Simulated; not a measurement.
# CaMn2P2 (P-3m1): equation of state

An exercise on one series of results from a longer session: the logs are not shown, and one member is left open.

Method: DFT PBE, scalar-relativistic, plane waves, PAW.

### The starting structure

Symmetry: P-3m1, No. 164, trigonal system. Conventional cell: a = 3.795 Å, b = 3.795 Å, c = 6.758 Å, α = 90.00°, β = 90.00°, γ = 120.00°. Around Ca (site symmetry -3m) lie 6 P at 2.90 Å. Mn (site symmetry 3m) has 4 P at 2.27 to 2.30 Å as nearest neighbours. P (site symmetry 3m) has 4 Mn at 2.27 to 2.30 Å and 3 Ca at 2.90 Å as nearest neighbours.

As a file:

```xyz
10
Lattice="3.7946 0.0000 0.0000 -1.8973 3.2862 0.0000 0.0000 0.0000 13.5157" Properties=species:S:1:pos:R:3 pbc="T T T"
Ca    0.0000    0.0000    0.0000
Mn    0.0000    2.1908    4.1704
Mn    1.8973    1.0954    2.5874
P     0.0000    2.1908    1.9030
P     1.8973    1.0954    4.8548
Ca    0.0000    0.0000    6.7578
Mn    0.0000    2.1908   10.9283
Mn    1.8973    1.0954    9.3453
P     0.0000    2.1908    8.6608
P     1.8973    1.0954   11.6127
```

This cell comes from an earlier session at PBE: 16.854 Å³/atom at 0.00 GPa, on a 12×12×4 mesh. The large moments point both ways and cancel.

Volume factors to run: 0.980, 1.020, 0.960, 1.040.

The first run:

input.yaml reads:

```yaml
crystal:
  lattice:
    - [3.7691130933, 0.0, 0.0]
    - [-1.8845565467, 3.2641476886, 0.0]
    - [0.0, 0.0, 13.4249700737]
  atoms:
    - { symbol: Ca, position: [0.0, 0.0, 1.527e-07] }
    - { symbol: Mn, position: [0.3333333333, 0.6666666667, 0.3085617323], spin: 2.09 }
    - { symbol: Mn, position: [0.6666666667, 0.3333333333, 0.1914382677], spin: 2.09 }
    - { symbol: P, position: [0.3333333333, 0.6666666667, 0.1407992289] }
    - { symbol: P, position: [0.6666666667, 0.3333333333, 0.3592007711] }
    - { symbol: Ca, position: [0.0, 0.0, 0.4999998473] }
    - { symbol: Mn, position: [0.3333333333, 0.6666666667, 0.8085614075], spin: -2.09 }
    - { symbol: Mn, position: [0.6666666667, 0.3333333333, 0.6914385925], spin: -2.09 }
    - { symbol: P, position: [0.3333333333, 0.6666666667, 0.6407989827] }
    - { symbol: P, position: [0.6666666667, 0.3333333333, 0.8592010173] }
basis:
  ecutwfc: 420
  ecutrho_ratio: 4
kpoints:
  mp_grid: { grid: [12, 12, 4] }
hamiltonian:
  xc: pbe
scf:
  occupations: { method: gaussian, width: 0.05 }
output:
  forces: true
  stress: true
  eigenvalues: true
  populations: true
magnetization:
  spin_polarized: true
relax:
  f_tol: 0.01
  max_steps: 40
  cell: { stress_tol: 0.1, fix: [volume] }
```

On the command line:

```bash
> dft run input.yaml --threads 4 --pin off --max-ram 10240MiB --backend cpu --events-out ev --progress --plain --runs-dir out
```

Among the steps run: At 0.980 of the relaxed volume; Volume × 1.020; At 0.960 of the relaxed volume; Volume × 1.040.

One table of the session follows, with a row left open; its other results are not shown here.

| volume (Å³/atom) | energy (meV/atom) | pressure (GPa) | moment of atom 2 (μB) |
| --- | --- | --- | --- |
| 16.180 | 7.88 | 3.96 | 1.79 |
| 16.517 | ? | ? | ? |
| 16.854 | 0.00 | 0.00 | 1.90 |
| 17.191 | 1.80 | -1.59 | 1.97 |
| 17.528 | 6.58 | -2.96 | 2.05 |

Estimate the missing values for volume (Å³/atom) = 16.517.

Worked estimate for «energy (meV/atom)». A straight line through the neighbours (16.180, 7.88) and (16.854, 0.00) gives 7.88 + (0.00 − 7.88) × (16.517 − 16.180) / (16.854 − 16.180) = 3.94; a parabola fitted to 3 rows on both sides gives 2.03.

As computed: energy (meV/atom): 1.85; pressure (GPa): 1.86; moment of atom 2 (μB): 1.85. In «energy (meV/atom)» the line misses by +2.09 and the parabola by +0.18.

volume (Å³/atom), energy (meV/atom) and a bar:
```
    16.18        7.9 ##############################
    16.52        1.8 #######
    16.85        0.0 
    17.19        1.8 #######
    17.53        6.6 #########################
```

Caveats from the session: Warnings in the runs' records: anti translation declined.

Timing: 5 of the runs behind this (inputs of 10 atoms) needed 75 to 81 s of wall time each (median 77 s), on 4 threads of Intel Xeon 6975P-C (Granite Rapids). The hosts were shared with other jobs. The program was a development build.
